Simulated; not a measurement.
The calculation used DFT PBE, scalar-relativistic, plane waves, PAW. Cutoff 420 eV, Γ-centred meshes of about 0.25 Å⁻¹ or finer for metals and 0.3 Å⁻¹ for insulators (2π included), Gaussian smearing. No spin polarisation.

This relaxed Sn₃F₂ cell comes from a structure search over trial cells.

```yaml
crystal:
  lattice:
    - [2.87857, -1.62916, 0.01334]
    - [2.87857, 1.62916, 0.01334]
    - [-2.31847, 0.00000, 11.49650]
  atoms:
    - { symbol: Sn, position: [0.00000, 0.00000, 0.50000] }
    - { symbol: Sn, position: [0.63111, 0.63111, 0.86854] }
    - { symbol: Sn, position: [0.36889, 0.36889, 0.13146] }
    - { symbol: F, position: [0.92358, 0.92358, 0.30291] }
    - { symbol: F, position: [0.07642, 0.07642, 0.69709] }
```

Wave vectors count in units of this cell's reciprocal vectors.

Problem. Is this structure dynamically stable?

Solution. No. The phonons at Γ go imaginary, to 63i cm⁻¹ at q = (0.00, 0.00, 0.00). (Phonon run: 12×12×4 k mesh, Gaussian smearing of 0.10 eV.) With atoms moved at random and symmetry off, it falls by 55 meV/atom into C2/m (No. 12). Conventional cell: a = 5.713 Å, b = 3.306 Å, c = 24.185 Å, β = 95.1°. Around Sn on its first site lie 2 F at 2.27 Å; Sn on its second site has 1 F at 2.18 Å; Sn on its third site has 1 F at 2.17 Å; F on its first site has 2 Sn at 2.17–2.27 Å; 1 more site not described.

```
Sn F
1.0
     2.85656   -1.65276    0.00000
     2.85656    1.65276    0.00000
    -2.15962    0.00000   24.08846
Sn F
6 4
Direct
  0.75278 0.75278 0.25001
  0.24722 0.24722 0.74999
  0.81878 0.81878 0.43439
  0.31446 0.31446 0.93439
  0.68554 0.68554 0.06561
  0.18122 0.18122 0.56561
  0.71696 0.71696 0.15589
  0.21071 0.21071 0.65591
  0.78929 0.78929 0.34409
  0.28304 0.28304 0.84411
```

Phonons of metals hang on the k mesh and the smearing.

Wall time of the runs, where recorded: PBE phonon run, 3 min on 3 threads; PBE cell relaxation (2 runs, 5 to 10 atoms), 5.2 to 10 min each on one thread. They ran on Intel Xeon Platinum 8259CL (Skylake/Cascade Lake). Launch command of the longest: `dft run input.yaml --threads 1 --pin off --max-ram 2560MiB --backend cpu --events-out ev --progress --plain --runs-dir out`. Each time covers all that its run computed. The hosts were shared, so the times are rough. The program was a development build.
